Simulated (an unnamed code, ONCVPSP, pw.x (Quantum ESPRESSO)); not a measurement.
## pw.x on diamond Si: one setting changed

Potential: optimised norm-conserving Vanderbilt (ONCV), ONCVPSP 4.0.1.1 (patched build), PBE; core [Ne], reference 3s2 3p2; waves: 3s: rc 1.55 bohr, ncon 4, nbas 8, qcut 3.7 1/bohr, 2 projectors, debl 3.1 Ha; 3p: rc 2.45 bohr, ncon 4, nbas 7, qcut 3.5 1/bohr, 2 projectors, debl 3.9 Ha; d scattering state at 0.25 Ha: rc 2.10 bohr, ncon 4, nbas 9, qcut 4 1/bohr, 2 projectors, debl 1.3 Ha; local part: polynomial inside 1.40 bohr (lpopt 5, dvloc0 2 Ha); core correction: Teter function, fcfact 3.5, rcfact 1.45.

The reference run (k-mesh 8³, cutoffs 70/280 Ry, Fermi–Dirac 0.01 Ry, mixing_beta 0.4, conv_thr 1e-9, no spin) gives -0.25 GPa at 20.463 Å³/atom, where all-electron LAPW gives -0.05 GPa. This run, with its own iteration cap, changes degauss to 0, a wrong or extreme entry chosen on purpose.

```
&control
  calculation='scf', prefix='x', pseudo_dir='./', outdir='./tmp', tstress=.true., disk_io='none'
/
&system
  ibrav=0, nat=2, ntyp=1, ecutwfc=70, ecutrho=280, nbnd=11,
  occupations='smearing', smearing='fd', degauss=0
/
&electrons
  conv_thr=1e-09, mixing_beta=0.4, electron_maxstep=70
/
ATOMIC_SPECIES
Si 1.0 Si.UPF
CELL_PARAMETERS angstrom
  0.00000000 2.73520428 2.73520428
  2.73520428 0.00000000 2.73520428
  2.73520428 2.73520428 0.00000000
ATOMIC_POSITIONS crystal
Si 0.0000 0.0000 0.0000
Si 0.2500 0.2500 0.2500
K_POINTS automatic
8 8 8 0 0 0
```

```bash
pw.x < Si.scf.in > Si.scf.out
```

Problem. How does the run end?

Solution. It stops with "set_occupations: smearing requires a value for gaussian broadening (degauss)".

```
Error in routine  set_occupations (1):
      smearing requires a value for gaussian broadening (degauss)
```

Timing: one of the runs behind this, made with ONCVPSP, needed 3 s of wall time on one thread of Arm Neoverse V2. Command: `oncvpsp.x < Si.dat > Si.out`. The host was shared, so the time is rough. The version of Quantum ESPRESSO was 7.5.
